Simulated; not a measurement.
This input for rocksalt-structured LuSe was spoiled on purpose:

```yaml
crystal:
  lattice:
    - [0.0, 2.8172856179, 2.8172856179]
    - [2.8172856179, 0.0, 2.8172856179]
    - [2.8172856179, 2.8172856179, 0.0]
  atoms:
    - { symbol: Lu, position: [0.5, 0.5, 0.5] }
    - { symbol: Se, position: [0.0, 0.0, 0.0] }
basis:
  ecutwfc: 420
  ecutrho_ratio: 4
kpoints:
  mp_grid: { grid: [1, 1, 1] }
hamiltonian:
  xc: pbe
scf:
  occupations: { method: gaussian, width: 0.05 }
  max_iter: 50
output:
  forces: true
  stress: true
magnetization:
  noncollinear: true
  spin_orbit: true
```

Launched as:
```sh
dft run input.yaml --threads 4 --pin off --max-ram 8192MiB --backend cpu --events-out ev --progress --plain --runs-dir out
```

Question: What is wrong with it?

Answer: One k-point for a small cell. Against the sound input: kpoints.mp_grid.grid: [10, 10, 10] → [1, 1, 1] (the cap on iterations is only a precaution).

What the program printed:

SCF trace (energy estimate counted from the last row):
```tsv
iteration	ΔE (eV)	density residual (eV)	M (μB)
1	-0.812	2.90e0	0.00e0
2	-0.122	8.98e-1	0.00e0
3	0.014	1.29e-1	0.00e0
4	0.008	9.24e-3	0.00e0
5	-1.3e-03	1.90e-3	0.00e0
6	-3.8e-05	6.91e-5	0.00e0
7	0.000	5.28e-7	0.00e0
8	0.000	1.31e-7	0.00e0
9	0.000	3.38e-9	0.00e0
```

```
SCF 1 converged in 9 iterations: F = -20208.096110 eV  dr2 = 3.38e-9
SCF converged after 9 iterations
Magnetization: |M| = 0.0000 μB,  M = (+0.0000, +0.0000, +0.0000) μB
Absolute magnetization: 0.0000 μB (∫|m|)
  site 0: m = (+0.0000, +0.0000, +0.0000) μB, |m| = 0.0000 μB  (R = 1.16 Å)
  site 1: m = (+0.0000, +0.0000, +0.0000) μB, |m| = 0.0000 μB  (R = 1.16 Å)
Free energy (F): -20208.096110 eV
E sigma→0 (E₀):  -20208.073640 eV
Entropy (-TS):   -0.044940 eV (-22.470 meV/atom)
Fermi energy:    15.313161 eV
--- Forces (eV/Å), atoms counted from 1 ---
  atom   1  Lu     0.00000000     0.00000000     0.00000000
  atom   2  Se     0.00000000     0.00000000     0.00000000
--- Stress (GPa, compression-positive) ---
       55.698328       0.000000       0.000000
        0.000000      55.698328       0.000000
        0.000000       0.000000      55.698328
  P = ⅓ Tr σ = 55.6983 GPa (556.983 kbar)
```

The run converged all the same; its pressure of 56 GPa shows the fault against the sound run's. Its energy lies 6886 meV/atom from the sound one. Run time: 2.7 s on 4 threads of AMD EPYC (Zen 3), on a shared host, peak memory 0.46 GiB. The run before the change (PBE with spin–orbit coupling, 420 eV, 10×10×10 mesh) gave:

```tsv
run	P (GPa)	gap on the mesh (eV)	cell moment (μB)	largest force component (eV/Å)
sound	0.0	metal	0.00 (no moment typed)	0.000
spoiled	55.7	metal	0.00 (no moment typed)	0.000
```

The start was a prototype's sites filled with these elements; the Crystallography Open Database holds the compound in this structure.
